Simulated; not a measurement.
Input and command of a calculation (plane waves; scalar-relativistic PAW potentials unless the input names others):

```yaml
crystal:
  lattice:
    - [0.0, 2.1121, 2.1121]
    - [2.1121, 0.0, 2.1121]
    - [2.1121, 2.1121, 0.0]
  atoms:
    - { symbol: Na, position: [0.0, 0.0, 0.0] }
    - { symbol: F, position: [0.5, 0.5, 0.5] }
basis:
  ecutwfc: 420
kpoints:
  mp_grid: { grid: [10, 10, 10] }
hamiltonian:
  xc: lda
scf:
  occupations: { method: fermi_dirac, width: 0.3 }
  n_extra_bands: 0
  max_iter: 60
output:
  forces: true
  eigenvalues: true
  stress: true
```

```bash
dft run input.yaml --threads 1 --pin off --max-ram 2560MiB --backend cpu --events-out ev --progress --plain --runs-dir out
```

Problem. Will this input run?

Solution. The program refuses it, because of too few bands (scf.n_extra_bands: not typed → 0). Also changed, but not at fault: scf.occupations: {"method": "gaussian", "width": 0.02} → {"method": "fermi_dirac", "width": 0.3}. With the sound run's settings it is accepted.

Abridged log:
```
Error: inconsistent input (scf.n_extra_bands, scf.occupations.method): n_bands = 8 leaves no empty band above the 8 bands per channel that the deck's 16 electrons occupy, and the occupations search for the Fermi level (a smearing at a finite width, or tetrahedra): a level found among occupied bands alone can fill a metal as an insulator; raise scf.n_extra_bands until at least 9 bands are solved (omitted, it auto-derives to 13) (see scf.n_extra_bands in the input reference)
```